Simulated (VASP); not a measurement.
# Results of a VASP single-point calculation on ZrSe2 (1T (CdI2) bulk)

POSCAR

```
Zr Se
 1.0000000000000000
     3.7881123391740230    0.0000000000291961   -0.0000000000000000
    -1.8940561696122959    3.2806015180993993   -0.0000000000000000
     0.0000000000000000   -0.0000000000000000    6.1800627948783520
 Zr  Se
   1   2
Cartesian
 -0.0000000000000000 -0.0000000000000000  0.0000000000000000
 -0.0000000000168567  2.1870676787426651  1.5685605959759530
  1.8940561695785829  1.0935338393859306  4.6115021989024010
```

* gap between bands v and c: 0.22 eV
* least direct gap: 0.97 eV
* largest force: 0.20 eV/Å

Band v is the last that the valence electrons fill when counted band by band, and c is the next. Levels in eV from the top of v:

```json
{"point": "Γ", "v−1": "-0.04", "v": "0.00", "c": "0.97", "c+1": "0.97"}
{"point": "M", "v−1": "-2.22", "v": "-1.37", "c": "0.43", "c+1": "2.44"}
{"point": "K", "v−1": "-2.36", "v": "-1.77", "c": "1.64", "c+1": "2.51"}
{"point": "A", "v−1": "-0.23", "v": "-0.23", "c": "0.94", "c+1": "0.94"}
{"point": "L", "v−1": "-1.02", "v": "-0.99", "c": "0.22", "c+1": "2.44"}
{"point": "H", "v−1": "-2.04", "v": "-2.04", "c": "1.70", "c+1": "2.06"}
```

Question: Which of these levels of theory gave these results?
A. LDA
B. PBE with spin–orbit coupling
C. PBE0
D. PBE
E. r²SCAN
F. PBEsol
G. HSE06

Answer: A.

The INCAR was:

```
LWAVE = .FALSE.
ISMEAR = 0
NELM = 120
LASPH = .TRUE.
GGA = CA
IBRION = -1
ENCUT = 520
ISIF = 2
LREAL = .FALSE.
EDIFF = 1E-7
NBANDS = 19
PREC = Accurate
LCHARG = .FALSE.
NSW = 0
SIGMA = 0.01
```

Time and hardware: the LDA single point behind this (3 atoms in its input) took 32 s on one MPI rank of Intel Xeon 6975P-C. Command: `mpirun -np 1 vasp_std`. The host was shared with other jobs, which can slow a run.
